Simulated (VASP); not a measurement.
Input of a VASP 6.6.1 run:

The input INCAR:

```
ALGO     = Normal         # electronic algorithm
EDIFF    = 1E-7           # SCF threshold, eV
EDIFFG   = -0.01          # ionic threshold
ENCUT    = 600            # plane-wave cutoff, eV
GGA      = RP             # functional
IBRION   = 2              # ionic algorithm
ISIF     = 3              # what is computed and relaxed
ISMEAR   = -1             # smearing method
LASPH    = T              # aspherical terms in the spheres
LCHARG   = F              # write CHGCAR
LREAL    = F              # projectors in reciprocal space
LWAVE    = F              # write WAVECAR
NELM     = 80             # most SCF steps
NSW      = 40             # ionic steps
PREC     = Accurate       # precision mode
SIGMA    = 0.05           # smearing width, eV
```

The input KPOINTS:

```
k-points
0
Gamma
  8 8 8
```

POSCAR

```
GaBi
1.0
    0.0000000000      2.9992200000      2.9992200000
    2.9992200000      0.0000000000      2.9992200000
    2.9992200000      2.9992200000      0.0000000000
Ga Bi
1 1
Direct
    0.0000000000      0.0000000000      0.0000000000
    0.5000000000      0.5000000000      0.5000000000
```

Potentials or basis: VASP PAW PBE potentials, release 64 (Ga_d, Bi_d).

The run is started by

```sh
$ cat potpaw_PBE.64/Ga_d/POTCAR potpaw_PBE.64/Bi_d/POTCAR > POTCAR
$ mpirun -np 1 vasp_std > vasp.out
```

Estimate the relaxed cell.

a = 4.287 Å, b = 4.287 Å, c = 4.287 Å, α = 60.00°, β = 60.00°, γ = 60.00°.

Estimate the relaxed volume.

27.85 Å³/atom.

Predict the band gap on the k mesh.

none (metal or under the smearing width).

Predict the space group after relaxing (to 0.05 Å).

Fm-3m (No. 225).

Step by step:
```
step  energy change (eV)  largest force (eV/Å)  pressure (GPa)  volume (Å³)
   1              0.0000                0.0000            1.50        53.96
   2             -0.0078                0.0000           -0.20        55.96
   3             -0.0079                0.0000            0.01        55.70
```

Caveat: the PAW data sets were made with another functional, which shifts forces and pressure a little; spin-orbit coupling is left out, which moves the levels of the heavy elements.

Cost: the RPBE cell relaxation behind this (2 atoms in its input) needed 58 s (wall time) on one MPI rank of AMD EPYC 9R45 (Zen 5). The host was shared with other jobs, which can slow a run.
